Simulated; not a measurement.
**Dielectric response of InP (110) films**

Aim: the electronic and static ε of zincblende InP (110) from films of several thicknesses in a field.

Calculated with an electronic-structure code; plane-wave DFT, PBE, built-in PAW, in the first sound run; inputs show where later runs differ.

Most raw output is cut from this account.

**1. Set-up**

The cell holds 10 atoms: 5 In and 5 P. Cell: a = 4.151 Å, b = 5.870 Å, c = 26.301 Å, α = 90.0°, β = 90.0°, γ = 90.0°. It derives from InP (zincblende InP). Vacuum lies along c.

**2. Relaxing the film, 10 atoms, units 5**

The structure is relaxed first, because levels and dipoles at a surface follow the positions of the outer atoms.

input.yaml reads:

```yaml
crystal:
  lattice:
    - [4.15071681, 0.0, 0.0]
    - [0.0, 5.87, 0.0]
    - [0.0, 0.0, 26.3014336111]
  atoms:
    - { symbol: In, position: [0.5, 0.5, 0.3421866706] }
    - { symbol: P, position: [0.0, 0.75, 0.3421866706] }
    - { symbol: In, position: [0.0, 0.0, 0.4210933353] }
    - { symbol: P, position: [0.5, 0.25, 0.4210933353] }
    - { symbol: In, position: [0.5, 0.5, 0.5] }
    - { symbol: P, position: [0.0, 0.75, 0.5] }
    - { symbol: In, position: [0.0, 0.0, 0.5789066647] }
    - { symbol: P, position: [0.5, 0.25, 0.5789066647] }
    - { symbol: In, position: [0.5, 0.5, 0.6578133294] }
    - { symbol: P, position: [0.0, 0.75, 0.6578133294] }
kpoints:
  mp_grid: { grid: [8, 6, 1] }
hamiltonian:
  xc: pbe
scf:
  occupations: { method: fermi_dirac, width: 0.03 }
  convergence: { dr2_threshold: 1.0e-09 }
efield:
  axis: 3
  dipole_correction: true
  ramp_position: 0.97
  ramp_width: 0.06
relax:
  f_tol: 0.003
  max_steps: 100
output:
  write_potential: true
  write_density: true
  volumetric_format: npy
```

On the command line:

```bash
$ dft run input.yaml --threads 8 --pin off --max-ram 12288MiB --backend cpu --events-out ev --progress --plain --runs-dir out
```

It took 48 s on 8 threads of Arm Neoverse V2, shared host; peak memory 1.8 GiB.

Step by step:

| step | energy less that of the first step (eV) | largest force component (eV/Å) |
| --- | --- | --- |
| 1 | 0.0000 | 1.3266 |
| 2 | -0.8681 | 0.6623 |
| 3 | -1.1978 | 0.3140 |
| 4 | -1.1984 | 0.2811 |
| 5 | -1.2193 | 0.0126 |
| 6 | -1.2194 | 0.0007 |

The run keeps the 2 symmetry operations that it works with, so distortions that break them were not tested.

The atoms that moved most (Å):

| atom | dx | dy | dz | length |
| --- | --- | --- | --- | --- |
| In9 | 0.000 | 0.282 | -0.315 | 0.422 |
| In1 | 0.000 | 0.282 | 0.315 | 0.422 |
| P10 | 0.000 | 0.088 | 0.347 | 0.358 |
| P2 | 0.000 | 0.088 | -0.347 | 0.358 |
| In7 | 0.000 | -0.155 | 0.134 | 0.205 |
| In3 | 0.000 | -0.155 | -0.134 | 0.205 |
| P4 | 0.000 | -0.119 | -0.043 | 0.127 |
| P8 | 0.000 | -0.119 | 0.043 | 0.127 |

This step gave:

| Quantity | Value |
| --- | --- |
| dipole along the normal | 3.33e-5 e·Å |

Running mean over 2.075 Å of the planar mean; the ramp of the sawtooth is left out. The electron's electrostatic potential energy less the Fermi level by z:

| z (Å) | electron's electrostatic potential energy less the Fermi level (eV) |
| --- | --- |
| 3.5 | 4.57 |
| 4.0 | 4.57 |
| 4.5 | 4.57 |
| 5.0 | 4.57 |
| 5.5 | 4.56 |
| 6.0 | 4.53 |
| 6.5 | 4.41 |
| 7.0 | 3.92 |
| 7.5 | 2.40 |
| 8.0 | -0.0308 |
| 8.5 | -2.17 |
| 9.0 | -3.49 |
| 9.5 | -4.08 |
| 10.0 | -4.59 |
| 10.5 | -4.94 |
| 11.0 | -4.53 |
| 11.5 | -3.97 |
| 12.0 | -3.65 |
| 12.5 | -3.70 |
| 13.0 | -3.89 |
| 13.5 | -3.83 |
| 14.0 | -3.64 |
| 14.5 | -3.74 |
| 15.0 | -4.17 |
| 15.5 | -4.77 |
| 16.0 | -4.85 |
| 16.5 | -4.39 |
| 17.0 | -3.88 |
| 17.5 | -3.08 |
| 18.0 | -1.42 |
| 18.5 | 0.976 |
| 19.0 | 3.16 |
| 19.5 | 4.19 |
| 20.0 | 4.48 |
| 20.5 | 4.55 |
| 21.0 | 4.57 |
| 21.5 | 4.57 |
| 22.0 | 4.57 |
| 22.5 | 4.57 |
| 23.0 | 4.57 |

The relaxation took 6 steps and lowered the energy by 1.2 eV; the largest force on the free atoms ends at 7.4e-4 eV/Å.

The gap is 1.04 eV.

**3. Single point on the relaxed film, 10 atoms, units 5**

The film was relaxed beforehand; a single point on the relaxed positions gives its levels and potential.

input.yaml, the sections that differ from step 2:

```yaml
crystal:
  lattice:
    - [4.15071681, 0.0, 0.0]
    - [0.0, 5.87, 0.0]
    - [0.0, 0.0, 26.3014336111]
  atoms:
    - { symbol: In, position: [0.5, 0.5479769985, 0.3541489371] }
    - { symbol: P, position: [0.0, 0.7649247083, 0.328980353] }
    - { symbol: In, position: [0.0, -0.0264068779, 0.4159868023] }
    - { symbol: P, position: [0.5, 0.2296689774, 0.4194612906] }
    - { symbol: In, position: [0.5, 0.4796744016, 0.5000000094] }
    - { symbol: P, position: [0.0, 0.7379978038, 0.4999999883] }
    - { symbol: In, position: [0.0, -0.0264068896, 0.5840132009] }
    - { symbol: P, position: [0.5, 0.2296689909, 0.5805387022] }
    - { symbol: In, position: [0.5, 0.5479770711, 0.6458510685] }
    - { symbol: P, position: [0.0, 0.7649248158, 0.6710196476] }
output:
  eigenvalues: true
  write_potential: true
  write_density: true
  volumetric_format: npy
# kpoints, hamiltonian, scf, efield: as in step 2
# relax: removed
```

Elapsed: 12 s, on 8 threads; peak memory 2 GiB.

Numbers from this step:

```yaml
dipole_along_the_normal: -5.17e-6 e·Å
```

Running mean over 2.075 Å of the planar mean; the ramp of the sawtooth is left out. Table of electron's electrostatic potential energy less the Fermi level by z:

z (Å), electron's electrostatic potential energy less the Fermi level (eV) and a bar from the least value:
```
      3.5       4.57 ##############################
      4.0       4.57 ##############################
      4.5       4.57 ##############################
      5.0       4.57 ##############################
      5.5       4.56 ##############################
      6.0       4.53 ##############################
      6.5       4.41 #############################
      7.0       3.92 ############################
      7.5       2.40 #######################
      8.0      -0.03 ###############
      8.5      -2.17 #########
      9.0      -3.49 #####
      9.5      -4.08 ###
     10.0      -4.59 #
     10.5      -4.94 
     11.0      -4.53 #
     11.5      -3.97 ###
     12.0      -3.65 ####
     12.5      -3.70 ####
     13.0      -3.89 ###
     13.5      -3.83 ####
     14.0      -3.64 ####
     14.5      -3.74 ####
     15.0      -4.17 ##
     15.5      -4.77 #
     16.0      -4.85 
     16.5      -4.39 ##
     17.0      -3.88 ###
     17.5      -3.08 ######
     18.0      -1.42 ###########
     18.5       0.98 ###################
     19.0       3.16 ##########################
     19.5       4.19 #############################
     20.0       4.48 ##############################
     20.5       4.55 ##############################
     21.0       4.57 ##############################
     21.5       4.57 ##############################
     22.0       4.57 ##############################
     22.5       4.57 ##############################
     23.0       4.57 ##############################
```

The gap is 1.04 eV.

**4. Single point, 10 atoms, units 5, field 0.05 V/Å**

A sawtooth potential applies the field, turning back in the middle of the vacuum. With the dipole correction the typed value is the field outside the slab. The induced dipole is small, so the SCF threshold is tight.

input.yaml, as its differences from that of step 3:

```diff
@@ -22,3 +22,3 @@
   occupations: { method: fermi_dirac, width: 0.03 }
-  convergence: { dr2_threshold: 1.0e-09 }
+  convergence: { dr2_threshold: 1.0e-10 }
 efield:
@@ -28,4 +28,4 @@
   ramp_width: 0.06
+  amplitude: 0.05
 output:
-  eigenvalues: true
   write_potential: true
```

It took 14 s on 8 threads; peak memory 2 GiB; 1.8 min of CPU time.

This step gave:

| Property | Result |
| --- | --- |
| dipole along the normal | 0.06912 e·Å |

The dipole is 0.0691 e·Å, and the gap on the mesh 1.036 eV.

**5. Single point, 10 atoms, units 5, field -0.05 V/Å**

input.yaml, as its differences from that of step 4:

```diff
@@ -28,3 +28,3 @@
   ramp_width: 0.06
-  amplitude: 0.05
+  amplitude: -0.05
 output:
```

Elapsed: 15 s, on 8 threads; peak memory 2 GiB.

The dipole is -0.0691 e·Å, and the gap on the mesh 1.036 eV.

**6. Response with the atoms held, 10 atoms, units 5**

This step: plane-wave DFT, PBE, built-in PAW; response to a field along the normal, atoms held.

The two fields give this film's response with the atoms held: the electronic part.

This step gave:

| Quantity | Value |
| --- | --- |
| equivalent conductor thickness p/(ε₀AE) | 10.27 Å |
| distance between the outer atoms | 8.996 Å |
| thickness | 10.38 Å |
| inner field over outer field | 0.08409 |
| local ε in the middle | 11.89 |

Local field over the applied field, running mean. From the potentials at -0.05 and 0.05 V/Å; running mean over 2.075 Å, taken twice. Local field over applied field against z:

z (Å), local field over applied field and a bar:
```
      4.0      0.998 ##############################
      4.5      0.995 ##############################
      5.0      0.987 ##############################
      5.5      0.967 #############################
      6.0      0.923 ############################
      6.5      0.843 #########################
      7.0      0.725 #####################
      7.5      0.575 ################
      8.0      0.416 ###########
      8.5      0.274 ######
      9.0      0.169 ###
      9.5      0.105 #
     10.0      0.080 
     10.5      0.076 
     11.0      0.080 
     11.5      0.085 
     12.0      0.086 
     12.5      0.084 
     13.0      0.083 
     13.5      0.083 
     14.0      0.085 
     14.5      0.086 
     15.0      0.083 
     15.5      0.078 
     16.0      0.076 
     16.5      0.086 
     17.0      0.126 ##
     17.5      0.206 ####
     18.0      0.327 ########
     18.5      0.479 #############
     19.0      0.637 ##################
     19.5      0.776 #######################
     20.0      0.880 ##########################
     20.5      0.944 ############################
     21.0      0.977 #############################
     21.5      0.991 ##############################
     22.0      0.997 ##############################
```

Electrons, planar mean, per unit field. Table of induced electron density by z:

| z (Å) | induced electron density (e/Å³ per V/Å) |
| --- | --- |
| 4.0 | 4.4e-6 |
| 4.5 | 1.3e-5 |
| 5.0 | 4.0e-5 |
| 5.5 | 1.1e-4 |
| 6.0 | 3.1e-4 |
| 6.5 | 7.6e-4 |
| 7.0 | 0.00169 |
| 7.5 | 0.00285 |
| 8.0 | 0.00266 |
| 8.5 | 0.00102 |
| 9.0 | 7.8e-4 |
| 9.5 | 5.9e-4 |
| 10.0 | -3.8e-4 |
| 10.5 | -4.8e-4 |
| 11.0 | -2.0e-4 |
| 11.5 | 3.4e-4 |
| 12.0 | 2.9e-4 |
| 12.5 | -3.2e-4 |
| 13.0 | -1.4e-4 |
| 13.5 | 3.1e-4 |
| 14.0 | 1.2e-4 |
| 14.5 | -4.5e-4 |
| 15.0 | -7.9e-5 |
| 15.5 | 2.9e-4 |
| 16.0 | 5.5e-4 |
| 16.5 | 5.6e-5 |
| 17.0 | -8.7e-4 |
| 17.5 | -6.3e-4 |
| 18.0 | -0.00165 |
| 18.5 | -0.00301 |
| 19.0 | -0.00243 |
| 19.5 | -0.00126 |
| 20.0 | -5.4e-4 |
| 20.5 | -2.1e-4 |
| 21.0 | -7.6e-5 |
| 21.5 | -2.6e-5 |
| 22.0 | -8.7e-6 |

By hand: between -0.05 and 0.05 V/Å the dipole changes by 0.1382 e·Å, a slope of 1.382 e·Å²/V. A perfect conductor of thickness t has p = ε₀AEt, so t = 180.95 × 1.382 / 24.365 = 10.27 Å (e/ε₀ = 180.95 V·Å, A in Å²).

The induced dipole is that of a conductor 10.27 Å thick.

**7. Relaxing in the field, 10 atoms, field 0.05 V/Å**

This step: plane-wave DFT, PBE, built-in PAW.

Now the atoms may follow the field. A weak field makes forces of meV/Å to tens of meV/Å, so the force tolerance is set well below the usual one.

input.yaml, as its differences from that of step 5:

```diff
@@ -28,3 +28,6 @@
   ramp_width: 0.06
-  amplitude: -0.05
+  amplitude: 0.05
+relax:
+  f_tol: 0.0006
+  max_steps: 70
 output:
```

The job ended after 25 s (8 threads; peak memory 1.8 GiB; 3.3 min of CPU time).

Hardly anything moved in the relaxation; the energy changed by under 0.2 meV an atom.

This step gave:

```yaml
dipole_along_the_normal: 0.07055 e·Å
```

The relaxation took 3 steps and lowered the energy by 3.6e-5 eV; the largest force on the free atoms ends at 5.2e-4 eV/Å.

The dipole is 0.0705 e·Å, and the gap on the mesh 1.037 eV.

**8. Relaxing in the field, 10 atoms, field -0.05 V/Å**

The opposite sign, again from the field-free geometry; the difference of the two cancels what relaxes without a field.

input.yaml, as its differences from that of step 7:

```diff
@@ -28,3 +28,3 @@
   ramp_width: 0.06
-  amplitude: 0.05
+  amplitude: -0.05
 relax:
```

Run time: 28 s. Hardware: 8 threads; peak memory 1.8 GiB.

No atom moved by 0.005 Å in the relaxation.

The relaxation took 3 steps and lowered the energy by 3.6e-5 eV; the largest force on the free atoms ends at 5.2e-4 eV/Å.

The dipole is -0.0705 e·Å, and the gap on the mesh 1.037 eV.

**9. Response with the atoms relaxed, 10 atoms, units 5**

This step: plane-wave DFT, PBE, built-in PAW; response to a field along the normal, atoms relaxed.

The two relaxed runs give the static response.

This step gave:

```yaml
equivalent_conductor_thickness_p_eps_0ae: 10.48 Å
inner_field_over_outer_field: 0.07619
local_eps_in_the_middle: 13.12
```

Local field over the applied field, running mean. From the potentials at -0.05 and 0.05 V/Å; running mean over 2.075 Å, taken twice. The local field over applied field by z:

| z (Å) | local field over applied field |
| --- | --- |
| 4.0 | 0.998 |
| 4.5 | 0.995 |
| 5.0 | 0.987 |
| 5.5 | 0.965 |
| 6.0 | 0.914 |
| 6.5 | 0.833 |
| 7.0 | 0.732 |
| 7.5 | 0.593 |
| 8.0 | 0.431 |
| 8.5 | 0.281 |
| 9.0 | 0.133 |
| 9.5 | 0.0376 |
| 10.0 | 0.0235 |
| 10.5 | 0.0354 |
| 11.0 | 0.0588 |
| 11.5 | 0.0855 |
| 12.0 | 0.0846 |
| 12.5 | 0.0722 |
| 13.0 | 0.0795 |
| 13.5 | 0.0762 |
| 14.0 | 0.0747 |
| 14.5 | 0.0890 |
| 15.0 | 0.0766 |
| 15.5 | 0.0477 |
| 16.0 | 0.0302 |
| 16.5 | 0.0222 |
| 17.0 | 0.0658 |
| 17.5 | 0.189 |
| 18.0 | 0.341 |
| 18.5 | 0.495 |
| 19.0 | 0.654 |
| 19.5 | 0.775 |
| 20.0 | 0.867 |
| 20.5 | 0.939 |
| 21.0 | 0.976 |
| 21.5 | 0.991 |
| 22.0 | 0.997 |

The induced dipole is that of a conductor 10.48 Å thick.

**10. Relaxing the film, 16 atoms, units 8**

This step: plane-wave DFT, PBE, built-in PAW.

System of this step: InP (110), 8 units. The cell holds 16 atoms: 8 In and 8 P. Cell: a = 4.151 Å, b = 5.870 Å, c = 32.528 Å, α = 90.0°, β = 90.0°, γ = 90.0°. It derives from InP (zincblende InP). Vacuum lies along c.

The next thickness, treated alike, so that differences show the interior and the faces cancel.

input.yaml reads:

```yaml
crystal:
  lattice:
    - [4.15071681, 0.0, 0.0]
    - [0.0, 5.87, 0.0]
    - [0.0, 0.0, 32.5275088195]
  atoms:
    - { symbol: In, position: [0.5, 0.5, 0.2766888805] }
    - { symbol: P, position: [0.0, 0.75, 0.2766888805] }
    - { symbol: In, position: [0.0, 0.0, 0.3404920575] }
    - { symbol: P, position: [0.5, 0.25, 0.3404920575] }
    - { symbol: In, position: [0.5, 0.5, 0.4042952345] }
    - { symbol: P, position: [0.0, 0.75, 0.4042952345] }
    - { symbol: In, position: [0.0, 0.0, 0.4680984115] }
    - { symbol: P, position: [0.5, 0.25, 0.4680984115] }
    - { symbol: In, position: [0.5, 0.5, 0.5319015885] }
    - { symbol: P, position: [0.0, 0.75, 0.5319015885] }
    - { symbol: In, position: [0.0, 0.0, 0.5957047655] }
    - { symbol: P, position: [0.5, 0.25, 0.5957047655] }
    - { symbol: In, position: [0.5, 0.5, 0.6595079425] }
    - { symbol: P, position: [0.0, 0.75, 0.6595079425] }
    - { symbol: In, position: [0.0, 0.0, 0.7233111195] }
    - { symbol: P, position: [0.5, 0.25, 0.7233111195] }
kpoints:
  mp_grid: { grid: [8, 6, 1] }
hamiltonian:
  xc: pbe
scf:
  occupations: { method: fermi_dirac, width: 0.03 }
  convergence: { dr2_threshold: 1.0e-09 }
efield:
  axis: 3
  dipole_correction: true
  ramp_position: 0.97
  ramp_width: 0.06
relax:
  f_tol: 0.003
  max_steps: 100
output:
  write_potential: true
  write_density: true
  volumetric_format: npy
```

It took 2 min on 8 threads; peak memory 3.1 GiB.

Step by step:

| step | energy less that of the first step (eV) | largest force component (eV/Å) |
| --- | --- | --- |
| 1 | 0.0000 | 1.2939 |
| 2 | -0.8593 | 0.6276 |
| 3 | -1.2009 | 0.2445 |
| 4 | -1.2462 | 0.0799 |
| 5 | -1.2481 | 0.0121 |
| 6 | -1.2482 | 0.0029 |

The run keeps the 2 symmetry operations that it works with, so distortions that break them were not tested.

The atoms that moved most (Å):

| atom | dx | dy | dz | length |
| --- | --- | --- | --- | --- |
| P16 | 0.000 | 0.119 | 0.439 | 0.455 |
| P2 | 0.000 | 0.119 | -0.439 | 0.455 |
| In15 | 0.000 | 0.323 | -0.249 | 0.408 |
| In1 | 0.000 | 0.323 | 0.249 | 0.408 |
| In13 | 0.000 | -0.101 | 0.243 | 0.263 |
| In3 | 0.000 | -0.101 | -0.243 | 0.263 |
| P6 | 0.000 | -0.043 | -0.123 | 0.131 |
| P12 | 0.000 | -0.043 | 0.123 | 0.131 |

The relaxed structure:

```cif
data_structure
_symmetry_space_group_name_H-M 'P 1'
_symmetry_Int_Tables_number 1
_cell_length_a 4.1507
_cell_length_b 5.8700
_cell_length_c 32.5275
_cell_angle_alpha 90.000
_cell_angle_beta 90.000
_cell_angle_gamma 90.000
_cell_volume 792.52
loop_
_atom_site_label
_atom_site_type_symbol
_atom_site_fract_x
_atom_site_fract_y
_atom_site_fract_z
_atom_site_occupancy
In1 In 0.50000 0.55501 0.28433 1
P2 P 0.00000 0.77034 0.26320 1
In3 In 0.00000 0.98283 0.33302 1
P4 P 0.50000 0.23789 0.33745 1
In5 In 0.50000 0.48669 0.40318 1
P6 P 0.00000 0.74269 0.40050 1
In7 In 0.00000 0.98506 0.46627 1
P8 P 0.50000 0.23948 0.46810 1
In9 In 0.50000 0.48506 0.53373 1
P10 P 0.00000 0.73948 0.53190 1
In11 In 0.00000 0.98669 0.59682 1
P12 P 0.50000 0.24269 0.59950 1
In13 In 0.50000 0.48283 0.66698 1
P14 P 0.00000 0.73790 0.66255 1
In15 In 0.00000 0.05501 0.71567 1
P16 P 0.50000 0.27034 0.73680 1
```

The relaxation took 6 steps and lowered the energy by 1.2 eV; the largest force on the free atoms ends at 0.0029 eV/Å.

The gap is 0.89 eV.

**11. Single point on the relaxed film, 16 atoms, units 8**

input.yaml reads:

```yaml
crystal:
  lattice:
    - [4.15071681, 0.0, 0.0]
    - [0.0, 5.87, 0.0]
    - [0.0, 0.0, 32.5275088195]
  atoms:
    - { symbol: In, position: [0.5, 0.5550091982, 0.2843318561] }
    - { symbol: P, position: [0.0, 0.7703395293, 0.2632020127] }
    - { symbol: In, position: [0.0, -0.017169595, 0.3330232434] }
    - { symbol: P, position: [0.5, 0.2378949619, 0.3374519904] }
    - { symbol: In, position: [0.5, 0.4866922374, 0.4031789765] }
    - { symbol: P, position: [0.0, 0.7426872211, 0.4004987797] }
    - { symbol: In, position: [0.0, -0.0149366476, 0.4662674856] }
    - { symbol: P, position: [0.5, 0.2394828596, 0.4680973604] }
    - { symbol: In, position: [0.5, 0.485063372, 0.5337325429] }
    - { symbol: P, position: [0.0, 0.7394828581, 0.5319026142] }
    - { symbol: In, position: [0.0, -0.0133077258, 0.5968210432] }
    - { symbol: P, position: [0.5, 0.2426872621, 0.5995011989] }
    - { symbol: In, position: [0.5, 0.4828305019, 0.6669767912] }
    - { symbol: P, position: [0.0, 0.7378950075, 0.6625479756] }
    - { symbol: In, position: [0.0, 0.0550093259, 0.7156681362] }
    - { symbol: P, position: [0.5, 0.2703396334, 0.7367979931] }
kpoints:
  mp_grid: { grid: [8, 6, 1] }
hamiltonian:
  xc: pbe
scf:
  occupations: { method: fermi_dirac, width: 0.03 }
  convergence: { dr2_threshold: 1.0e-09 }
efield:
  axis: 3
  dipole_correction: true
  ramp_position: 0.97
  ramp_width: 0.06
output:
  eigenvalues: true
  write_potential: true
  write_density: true
  volumetric_format: npy
  elf: true
```

Wall time 31 s (8 threads); peak memory 3.4 GiB; 4 min of CPU time.

The gap is 0.89 eV.

**12. Single point, 16 atoms, units 8, field 0.05 V/Å**

input.yaml, as its differences from that of step 11:

```diff
@@ -28,3 +28,3 @@
   occupations: { method: fermi_dirac, width: 0.03 }
-  convergence: { dr2_threshold: 1.0e-09 }
+  convergence: { dr2_threshold: 1.0e-10 }
 efield:
@@ -34,4 +34,4 @@
   ramp_width: 0.06
+  amplitude: 0.05
 output:
-  eigenvalues: true
   write_potential: true
@@ -39,2 +39 @@
   volumetric_format: npy
-  elf: true
```

Wall time 35 s (8 threads); peak memory 3.4 GiB.

The dipole is 0.108 e·Å, and the gap on the mesh 0.884 eV.

**13. Single point, 16 atoms, units 8, field -0.05 V/Å**

input.yaml, as its differences from that of step 12:

```diff
@@ -34,3 +34,3 @@
   ramp_width: 0.06
-  amplitude: 0.05
+  amplitude: -0.05
 output:
```

Run time: 34 s. Hardware: 8 threads; peak memory 3.4 GiB.

The dipole is -0.108 e·Å, and the gap on the mesh 0.884 eV.

(Part 1 of 3 ends here.)

[Logs are printed without paths, hosts, clocks, repeated set-up lines and the standing remarks that a program may print on its own settings, such as how far it seeks lower states.]

[Hosts, paths, dates, database ids (printed as entryN), source tags and the programs' standing remarks are cut or masked in the printed files.]

[Maps of the electrostatic potential energy from the program leave out the sawtooth potential of an applied field or a dipole correction, so their vacuum need not be flat; planar profiles and work functions include it.]
